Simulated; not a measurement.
Computed with DFT PBE, scalar-relativistic, plane waves, PAW, and for the lanthanide a 4f-in-core norm-conserving potential. Cutoff 660 eV, Γ-centred meshes of about 0.25 Å⁻¹ or finer for metals and 0.3 Å⁻¹ for insulators (2π included), Gaussian smearing. No spin polarisation.

Temperature and zero-point effects are left out.

Compare these two cells of Cs3Pr, each relaxed at this level.

A.

```
Cs Pr
1.0
     9.18164    0.00000    0.00000
    -4.59082    7.95153    0.00000
     0.00000    0.00000    3.96163
Cs Pr
3 1
Direct
  0.50000 0.00000 0.50000
  0.00000 0.50000 0.50000
  0.50000 0.50000 0.50000
  0.00000 0.00000 0.50000
```

B.

```
Cs Pr
1.0
     9.03961    0.00000    0.00000
    -4.51980    7.82853    0.00000
     0.00000    0.00000    4.14013
Cs Pr
3 1
Cartesian
  4.5198 0.0000 2.0701
  -2.2599 3.9143 2.0701
  2.2599 3.9143 2.0701
  0.0000 0.0000 0.0000
```

Question: Which would you expect to be lower, and how large is the difference?

Answer: B is lower, by 32 meV/atom. A has space group P6/mmm (No. 191), 72.3 Å³/atom and no gap on its mesh; B has space group P6/mmm (No. 191), 73.2 Å³/atom and no gap. Counting all near atoms (those within 1.25 times the shortest distance at each site; a plus sign parts nearer from farther groups), A has Cs 2+6, Pr 2+6 and B has Cs 10, Pr 2+12. Even the lower one lies +0.54 eV/atom against the reference forms of the elements (uncorrected), so neither is stable at this level. In A, Cs is surrounded by 2 Cs at 3.96 Å, 2 Pr at 4.59 Å and 4 Cs at 4.59 Å; around Pr lie 2 Pr at 3.96 Å and 6 Cs at 4.59 Å. In B, Cs has 2 Cs at 4.14 Å, 4 Cs at 4.52 Å and 4 Pr at 4.97 Å; Pr is surrounded by 2 Pr at 4.14 Å and 12 Cs at 4.97 Å. Both come from trial cells of a structure search, whose lowest cell (P6_3/mmc, 73.8 Å³/atom) lies 73 meV/atom below the lower of the two.

Cells relaxed within their symmetry can be saddle points. Some structure types and database cells were kept out of the candidates from the start, so a known form may be missing.

The lanthanide is trivalent by construction, without f bands, f moments or other valences.

Time and hardware: 3 of the runs behind this (PBE cell relaxation; inputs of 4 to 8 atoms) took 76 s to 6.4 min of wall time each, on one thread of Arm Neoverse V2. Launch command: `dft run input.yaml --threads 1 --pin off --max-ram 2816MiB --backend cpu --events-out ev --progress --plain --runs-dir out`. The hosts were shared, and the program was a development build.
